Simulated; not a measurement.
Structures of Sc₃Be: which is lowest?

Plane-wave DFT with scalar-relativistic PAW potentials, cutoff 420 eV, Γ-centred meshes chosen by cell and gap, Gaussian smearing with energies taken to zero width. Every cell was relaxed (cell and atoms) in a run of its own, within the symmetry of its start. Functional: PBE.

Relaxed structures (starts from databases or built by putting these elements on another compound's sites):
A. Pm-3m, 4 atoms in the computed cell, a = 4.313 Å; sites (symmetry × multiplicity) Sc 4/mm.m × 3, Be m-3m × 1; start: built
B. Pm-3n, 8 atoms in the computed cell, a = 5.440 Å; sites (symmetry × multiplicity) Sc -4m.2 × 6, Be m-3. × 2; start: built

Question: Rank them by energy. Could pressure change the order?

Answer:
| structure | group | E − E(lowest) (meV/atom) | V (Å³/atom) | gap on mesh (eV) |
| --- | --- | --- | --- | --- |
| A | Pm-3m | 0.0 | 20.06 | 0.00 |
| B | Pm-3n | 44 | 20.12 | 0.00 |

A is lowest, 44 meV/atom under B. The lowest is also the densest of these, so pressure wouldn't bring one of the others in at first order. Other structures may lie lower than all of these, and vibrations aren't counted.

Time and hardware: of two timed runs behind this (PBE cell relaxation; inputs of 4 to 8 atoms), the shorter needed 23 s of wall time and the longer 46 s, on one thread of Intel Xeon 6975P-C (Granite Rapids). The hosts were shared, so the times are rough. The program was a development build.
